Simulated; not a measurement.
C started on an O site in cubic perovskite SrTiO3, 40 atoms, charge 0

All numbers come from an electronic-structure code (PAW, plane waves, no spin–orbit coupling) at the single k point (¼, ¼, ¼) without its symmetry partners. The atoms were relaxed with PBEsol in a fixed cell; other functionals are single points on those atoms unless said otherwise. The valence top and gap of the host come from its small cell on a dense mesh, with the band extrema sought between the mesh points, lined up by the mean potential, PBEsol gap 1.85 eV, r²SCAN gap 2.29 eV.

Cell: a = 7.783 Å, b = 7.783 Å, c = 7.783 Å, α = 90.00°, β = 90.00°, γ = 90.00°.

Nearest atoms after relaxation, from the placed atom (for vacancies from the middle of the vacant sites): Ti at 2.03 Å, Ti at 2.05 Å, Sr at 2.70 Å, O at 2.70 Å, O at 2.71 Å, Sr at 2.75 Å, O at 2.77 Å, O at 2.77 Å.

Chemical potentials μ are those of reference phases of the elements at zero temperature by the same functional (the usual solids, diamond for C, grey Sn, and the molecules H2, N2, O2, F2, Cl2, Br2 and S8).

| functional | E(defect) − E(host) − Σ nμ + q·E_VBM (eV) | monopole (eV) | alignment (eV) | formation energy at E_F = VBM (eV) | moment (μB) | wall time, shared host |
| --- | --- | --- | --- | --- | --- | --- |
| PBEsol | 8.73 | 0.00 | 0.00 | 8.73 | 2.0 | 87 s on 7 threads of Neoverse-V2 (relaxation) |

Problem. Estimate the formation energy and moment that r²SCAN gives on these atoms.

Solution. 8.76 eV at E_F = VBM, moment 2.0 μB.

r²SCAN one-electron levels near the gap (the ten most localised at most), from the host's valence top:

| level (eV) | spin | filling | atoms sharing it | element of the atom with most weight |
| --- | --- | --- | --- | --- |
| -0.30 | down | 1.00 | 15.4 | spread |
| -0.21 | up | 1.00 | 19.1 | spread |
| -0.20 | up | 1.00 | 17.8 | spread |
| -0.19 | down | 1.00 | 20.5 | spread |
| -0.17 | down | 1.00 | 17.9 | spread |
| 0.52 | up | 1.00 | 4.5 | C |
| 0.63 | up | 1.00 | 3.6 | C |
| 0.65 | up | 1.00 | 3.6 | C |
| 0.99 | down | 1.00 | 4.2 | C |
| 2.55 | down | 0.00 | 5.3 | C |

All elements are taken at their own reference at once; growth conditions shift these energies, within the limits that competing phases set.

The ideal cubic host may itself distort, and that gain is in these energies.

One k point and a cell of this size can leave errors of several tenths of an eV in such numbers.
